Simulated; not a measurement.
# Structure relaxation of CdH2

All numbers below come from DFT PBE, scalar-relativistic, plane waves, PAW. Cutoff 420 eV, Γ-centred k mesh, Gaussian smearing, no spin polarisation in the final step.

The start puts CdH2 on the sites of a reported YCd2 cell (P-3m1, No. 164), with Cd in place of Y, H in place of Cd, at a guessed volume.

```
Cd H
1.0
     3.83286    0.00000    0.00000
    -1.91643    3.31936    0.00000
     0.00000    0.00000    2.74864
Cd H
1 2
Direct
  0.00000 0.00000 0.00000
  0.33333 0.66667 0.47830
  0.66667 0.33333 0.52170
```

Cell and atoms relax at zero pressure; the relaxation can't lower the symmetry of the start. After a coarse first stage the cell is made exact in the group found at 0.06 Å.

The zero of energy is the elements' standard structures at the same level (H₂ as a molecule); no fitted shifts are applied.

Which crystal results?

It keeps P-3m1 (No. 164), but not the shape of the type it started on. The result has the cadmium iodide structure. Conventional cell: a = 3.170 Å, c = 5.338 Å. Cd is coordinated by 6 H at 2.09 Å; H is coordinated by 3 Cd at 2.09 Å.

```xyz
3
Lattice="3.1703 0.0000 0.0000 -1.5851 2.7455 0.0000 0.0000 0.0000 5.3376" Properties=species:S:1:pos:R:3 pbc="T T T"
Cd    0.0000    0.0000    0.0000
H     0.0000    1.8304    1.0163
H     1.5851    0.9152    4.3213
```

What are its volume, energy, density and gap?

The volume per atom is 15.5 Å³ and the density is 4.1 g/cm³. The energy over the elements is 0.402 eV/atom and the gap on the 12×12×6 mesh is 1.68 eV.

The final run used a 12×12×6 mesh on its 3-atom cell and 0.02 eV smearing. Weakly bound directions are ill-defined at this level, which has no dispersion term. Symmetry constrained the relaxation, so the result can be a saddle point. The steps took of the order of 80 core-seconds in all.

Cost: 4 runs of about 1.3 core-minutes in all, on Arm Neoverse V1 (shared hosts).